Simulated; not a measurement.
# Notes on SrVO3

```
Sr O V
1.0
     3.81024   -0.08389    0.02025
    -0.08389    3.97323    0.02000
     0.02025    0.02000    3.70770
Sr O V
1 3 1
Cartesian
  3.7999 -0.0618 0.0785
  1.9352 1.9102 3.6036
  0.0202 1.9514 1.8351
  1.9208 0.0611 1.9855
  1.9037 1.8216 1.8163
```

Method: r2SCAN, spin-orbit coupling; PAW, plane waves to 500 eV, 5×5×5 (shifted by 0.5, 0.5, 0 steps) mesh, gaussian occupations (width 0.075 eV), atoms fixed.

Magnetic state (reached from a saved solution, and it need not be the lowest): V5 along (-0.84, 0.33, -0.43).

How large are the moments?

V5 0.89 μB of spin moment in small spheres round the atoms, which read low; net size 1.00 μB a cell.

Where is the largest force?

The largest is on O2: 2.49 eV/Å, components (0.00, 0.61, 2.41). It makes 169° with the line to a nearest neighbour, V5 at 1.79 Å, pointing away from it.

What does the stress say?

The pressure is 8.6 GPa (compression positive), so with the atoms held at these fractions the cell would first expand; the forces are large, so a full relaxation may end otherwise. The principal stresses 1.4, 10.8, 13.7 GPa differ, so its shape would change too.

Is there a gap?

It is a metal, with about 1.8 states/eV a cell as the mean within 0.25 eV of the Fermi level, mostly V d (74 %) and O p (23 %).

Origin: a cell with some sites substituted, so it need not be a known compound. Caveats: semilocal functionals often miss the gap of such magnets; the k mesh is coarse if the cell is a metal; atoms or cell far from equilibrium.

Timing: the run behind this (5 atoms in its input) needed 71 s of wall time on 2 threads (processor not recorded). The program was a development build.
